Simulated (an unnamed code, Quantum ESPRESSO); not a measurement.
# silicene, 1 layer: response to a perpendicular field, part 2 of 5

How does silicene, 1 layer respond to a gate-like field without added charge?

Quantum ESPRESSO 7.5; plane-wave DFT, PBE, GBRV ultrasoft pseudopotentials; geometry and cross-check by the unnamed code with PAW datasets.

So far. Step 2 (Relaxation with the unnamed code): Little changed from the start: no atom moved by 0.005 Å and no cell edge by 0.1 %.

### 3. SCF with pw.x: no field

The zero-field run is the reference. tefield and dipfield are on already, so that all runs share k-points and boundary.

Level of this step: plane-wave DFT, PBE, GBRV ultrasoft pseudopotentials (Quantum ESPRESSO 7.5).

File f0.in:

```
&control
  prefix = 'f0'
  outdir = './out'
  pseudo_dir = './pseudo'
  calculation = 'scf'
  tprnfor = .true.
  tefield = .true.
  dipfield = .true.
/
&system
  ibrav = 0
  nat = 2
  ntyp = 1
  ecutwfc = 40
  ecutrho = 200
  occupations = 'smearing'
  smearing = 'fd'
  degauss = 0.004
  edir = 3
  emaxpos = 0.97
  eopreg = 0.04
  eamp = 0.0
/
&electrons
  conv_thr = 1e-09
  mixing_beta = 0.4
  electron_maxstep = 120
  mixing_mode = 'plain'
/
ATOMIC_SPECIES
  Si  28.0850  si_pbe_v1.uspp.F.UPF
CELL_PARAMETERS angstrom
  3.86999999997357 0.00000000000000 0.00000000000000
  -1.93499999998679 3.35151831262289 0.00000000000000
  0.00000000000000 0.00000000000000 17.45000000000000
ATOMIC_POSITIONS crystal
  Si  0.666666666667 0.333333333333 0.487106017200
  Si  0.333333333333 0.666666666667 0.512893982800
K_POINTS automatic
  12 12 1 0 0 0
```

The run is started by

```console
$ OMP_NUM_THREADS=1 mpirun -n 2 pw.x -nk 2 -in f0.in > f0.out
```

What it wrote:

```text
Program PWSCF v.7.5 starts
[citation notice left out]

     Parallel version (MPI & OpenMP), running on       2 processor cores
     Number of MPI processes:                 2
     Threads/MPI process:                     1

     MPI processes distributed on     1 nodes
[...]
Current dimensions of program PWSCF are:
     Max number of different atomic species (ntypx) = 10
     Max number of k-points (npk) =  40000
     Max angular momentum in pseudopotentials (lmaxx) =  4
     Presently no symmetry can be used with electric field

     K-points division:     npool     =       2
     Subspace diagonalization in iterative solution of the eigenvalue problem:
     a serial algorithm will be used

     G-vector sticks info
     --------------------
     sticks:   dense  smooth     PW     G-vecs:    dense   smooth      PW
     Sum         745     583    199                73073    52255    9657

     Using Slab Decomposition

     bravais-lattice index     =            0
     lattice parameter (alat)  =       7.3132  a.u.
     unit-cell volume          =    1527.3712 (a.u.)^3
     number of atoms/cell      =            2
     number of atomic types    =            1
     number of electrons       =         8.00
     number of Kohn-Sham states=            8
     kinetic-energy cutoff     =      40.0000  Ry
     charge density cutoff     =     200.0000  Ry
     scf convergence threshold =      1.0E-09
     mixing beta               =       0.4000
     number of iterations used =            8  plain     mixing
     Exchange-correlation= SLA  PW   PBE  PBE
                           (   1   4   3   4   0   0   0)

     celldm(1)=   7.313240  celldm(2)=   0.000000  celldm(3)=   0.000000
     celldm(4)=   0.000000  celldm(5)=   0.000000  celldm(6)=   0.000000

     crystal axes: (cart. coord. in units of alat)
               a(1) = (   1.000000   0.000000   0.000000 )
               a(2) = (  -0.500000   0.866025   0.000000 )
               a(3) = (   0.000000   0.000000   4.509044 )

     reciprocal axes: (cart. coord. in units 2 pi/alat)
               b(1) = (  1.000000  0.577350 -0.000000 )
               b(2) = (  0.000000  1.154701  0.000000 )
               b(3) = (  0.000000 -0.000000  0.221777 )

     PseudoPot. # 1 for Si read from file:
     ./pseudo/si_pbe_v1.uspp.F.UPF
     Pseudo is Ultrasoft + core correction, Zval =  4.0
     Generated by new atomic code, or converted to UPF format
     Using radial grid of  899 points,  6 beta functions with:
                l(1) =   0
                l(2) =   0
                l(3) =   1
                l(4) =   1
                l(5) =   2
                l(6) =   2
     Q(r) pseudized with  8 coefficients,  rinner =    0.900   0.900   0.900
                                                       0.900   0.900

     atomic species   valence    mass     pseudopotential
     Si                4.00    28.08500     Si( 1.00)

     No symmetry found

   Cartesian axes

     site n.     atom                  positions (alat units)
         1        Si     tau(   1) = (   0.5000000   0.2886751   2.1963824  )
         2        Si     tau(   2) = (  -0.0000000   0.5773503   2.3126615  )

     number of k points=    74  Fermi-Dirac smearing, width (Ry)=  0.0040
                       cart. coord. in units 2pi/alat
        k(    1) = (   0.0000000   0.0000000   0.0000000), wk =   0.0138889
        k(    2) = (   0.0000000   0.0962250   0.0000000), wk =   0.0277778
        k(    3) = (   0.0000000   0.1924501   0.0000000), wk =   0.0277778
        k(    4) = (   0.0000000   0.2886751   0.0000000), wk =   0.0277778
        k(    5) = (   0.0000000   0.3849002   0.0000000), wk =   0.0277778
        k(    6) = (   0.0000000   0.4811252   0.0000000), wk =   0.0277778
        k(    7) = (   0.0000000  -0.5773503   0.0000000), wk =   0.0138889
        k(    8) = (   0.0833333   0.0481125   0.0000000), wk =   0.0277778
        k(    9) = (   0.0833333   0.1443376   0.0000000), wk =   0.0277778
        k(   10) = (   0.0833333   0.2405626   0.0000000), wk =   0.0277778
[...]
k(   74) = (  -0.5000000  -0.8660254   0.0000000), wk =   0.0138889

     Dense  grid:    73073 G-vectors     FFT dimensions: (  36,  36, 150)

     Smooth grid:    52255 G-vectors     FFT dimensions: (  30,  30, 135)

     Initial potential from superposition of free atoms

     starting charge       7.9987, renormalised to       8.0000

     negative rho (up, down):  6.305E-04 0.000E+00

     Adding external electric field

     Computed dipole along edir(3) :
        Dipole               -0.0000 Ry au,         -0.0000 Debye
        Dipole field         -0.0000 Ry au,

        Potential amp.        0.0000 Ry
        Total length         31.6567 bohr

     Starting wfcs are    8 randomized atomic wfcs

     Self-consistent Calculation

     iteration #  1     ecut=    40.00 Ry     beta= 0.40
     Davidson diagonalization with overlap
     ethr =  1.00E-02,  avg # of iterations =  4.6

     Threshold (ethr) on eigenvalues was too large:
     Diagonalizing with lowered threshold

     Davidson diagonalization with overlap
     ethr =  7.72E-04,  avg # of iterations =  1.2

     negative rho (up, down):  7.064E-04 0.000E+00

     Adding external electric field

     Computed dipole along edir(3) :
        Dipole                0.0000 Ry au,          0.0000 Debye
        Dipole field          0.0000 Ry au,

        Potential amp.       -0.0000 Ry
        Total length         31.6567 bohr

     total energy              =     -19.10052653 Ry
     estimated scf accuracy    <       0.06572838 Ry

     iteration #  2     ecut=    40.00 Ry     beta= 0.40
[...]
negative rho (up, down):  7.953E-04 0.000E+00

[...]
Dipole               -0.0001 Ry au,         -0.0001 Debye
[...]
total energy              =     -19.09746052 Ry
     estimated scf accuracy    <       0.01559292 Ry

     iteration #  3     ecut=    40.00 Ry     beta= 0.40
[...]
negative rho (up, down):  8.093E-04 0.000E+00

[...]
Dipole                0.0003 Ry au,          0.0008 Debye
[...]
total energy              =     -19.09922982 Ry
     estimated scf accuracy    <       0.00063823 Ry

     iteration #  4     ecut=    40.00 Ry     beta= 0.40
[...]
negative rho (up, down):  8.234E-04 0.000E+00

[...]
Dipole               -0.0003 Ry au,         -0.0007 Debye
[...]
total energy              =     -19.09931579 Ry
     estimated scf accuracy    <       0.00021299 Ry

     iteration #  5     ecut=    40.00 Ry     beta= 0.40
[...]
negative rho (up, down):  8.267E-04 0.000E+00

[...]
Dipole                0.0002 Ry au,          0.0006 Debye
[...]
total energy              =     -19.09935577 Ry
     estimated scf accuracy    <       0.00000036 Ry

     iteration #  6     ecut=    40.00 Ry     beta= 0.40
[...]
negative rho (up, down):  8.277E-04 0.000E+00

[...]
Dipole               -0.0000 Ry au,         -0.0001 Debye
[...]
total energy              =     -19.09935859 Ry
     estimated scf accuracy    <       0.00000046 Ry

     iteration #  7     ecut=    40.00 Ry     beta= 0.40
[...]
negative rho (up, down):  8.283E-04 0.000E+00

[...]
Dipole               -0.0000 Ry au,         -0.0000 Debye
[...]
total energy              =     -19.09935857 Ry
     estimated scf accuracy    <       0.00000013 Ry

     iteration #  8     ecut=    40.00 Ry     beta= 0.40
[...]
negative rho (up, down):  8.291E-04 0.000E+00

[...]
Dipole                0.0000 Ry au,          0.0000 Debye
[...]
total energy              =     -19.09935860 Ry
     estimated scf accuracy    <          7.2E-09 Ry

     iteration #  9     ecut=    40.00 Ry     beta= 0.40
[...]
negative rho (up, down):  8.305E-04 0.000E+00

[...]
Dipole               -0.0000 Ry au,         -0.0001 Debye
[...]
End of self-consistent calculation

          k = 0.0000 0.0000 0.0000 (  6589 PWs)   bands (ev):

   -13.7239  -5.7983  -3.9127  -3.9127  -0.7914  -0.0605   0.3308   0.3308

          k = 0.0000 0.0962 0.0000 (  6579 PWs)   bands (ev):

   -13.6432  -5.7439  -4.5172  -4.0558  -0.3854  -0.0059   0.4076   0.6298

          k = 0.0000 0.1925 0.0000 (  6537 PWs)   bands (ev):

   -13.4026  -5.9532  -5.2892  -4.3845  -0.5415   0.1177   1.4205   1.4448

          k = 0.0000 0.2887 0.0000 (  6537 PWs)   bands (ev):

   -13.0087  -7.1245  -5.0256  -4.7424  -0.9718   0.0293   1.6823   2.5157

          k = 0.0000 0.3849 0.0000 (  6511 PWs)   bands (ev):

   -12.4792  -8.3154  -5.0366  -4.5384  -1.3538  -0.6215   1.8700   3.6228

          k = 0.0000 0.4811 0.0000 (  6510 PWs)   bands (ev):

   -11.8756  -9.3322  -5.2249  -3.9823  -1.6919  -1.3440   2.4501   3.9854

[...]
the Fermi energy is    -2.6387 ev

!    total energy              =     -19.09935861 Ry
     estimated scf accuracy    <          2.1E-10 Ry
     smearing contrib. (-TS)   =      -0.00015493 Ry
     internal energy E=F+TS    =     -19.09920368 Ry

     The total energy is F=E-TS. E is the sum of the following terms:
     one-electron contribution =     -67.18786663 Ry
     hartree contribution      =      34.59045402 Ry
     xc contribution           =      -8.45670844 Ry
     ewald contribution        =      21.95491737 Ry
     electric field correction =       0.00000000 Ry

     convergence has been achieved in   9 iterations

     negative rho (up, down):  8.305E-04 0.000E+00

     Forces acting on atoms (cartesian axes, Ry/au):

     atom    1 type  1   force =    -0.00000003    0.00000001    0.00007239
     atom    2 type  1   force =     0.00000003   -0.00000001   -0.00007239

     Total force =     0.000102     Total SCF correction =     0.000015
     SCF correction compared to forces is large: reduce conv_thr to get better values

[...]
=------------------------------------------------------------------------------=
   JOB DONE.
=------------------------------------------------------------------------------=
```

Numbers from this step:

- free energy: -259.8600 eV
- energy at zero smearing: -259.8590 eV
- Fermi energy: -2.639 eV
- dipole along the normal: -2.08e-5 e·Å
- valence top, on the run's zero: -2.639 eV
- conduction bottom, on the run's zero: -2.639 eV
- gap by band count: 9.21e-6 eV

By band count these two levels touch or overlap: there is no gap, and they are no band edges.

The run needed 9 iterations to bring the estimated error under 1e-09 Ry.

### 4. Electrostatic potential

The vacuum level is read from the electrostatic potential (plot_num = 11), averaged over planes.

File f0.pot.in:

```
&inputpp
  prefix = 'f0'
  outdir = './out'
  filplot = 'f0.pot.dat'
  plot_num = 11
/
```

The run is started by

```console
$ OMP_NUM_THREADS=1 mpirun -n 2 pp.x -in f0.pot.in > f0.pot.out
```

Read from the output:

- work function of the upper face: 4.600 eV
- slope of the potential above: 4.45e-5 eV/Å
- upper vacuum line continued to the top atoms, over the Fermi level: 4.600 eV
- work function of the lower face: 4.600 eV
- slope of the potential below: -3.58e-5 eV/Å
- lower vacuum line continued to the bottom atoms, over the Fermi level: 4.600 eV

The vacuum is flat to 0.1 meV/Å, so its level is well defined. Inside the slab the curve depends on the local part of the pseudopotentials; only the vacuum level has a meaning of its own.

[end of part 2 of 5]

[Logs are printed without paths, hosts, clocks, repeated set-up lines and the standing remarks that a program may print on its own settings, such as how far it seeks lower states.]

[Hosts, paths, dates, database ids (printed as entryN), source tags and the programs' standing remarks are cut or masked in the printed files.]

[Maps of the electrostatic potential energy from the unnamed code leave out the sawtooth potential of an applied field or a dipole correction, so their vacuum need not be flat; planar profiles and work functions include it.]
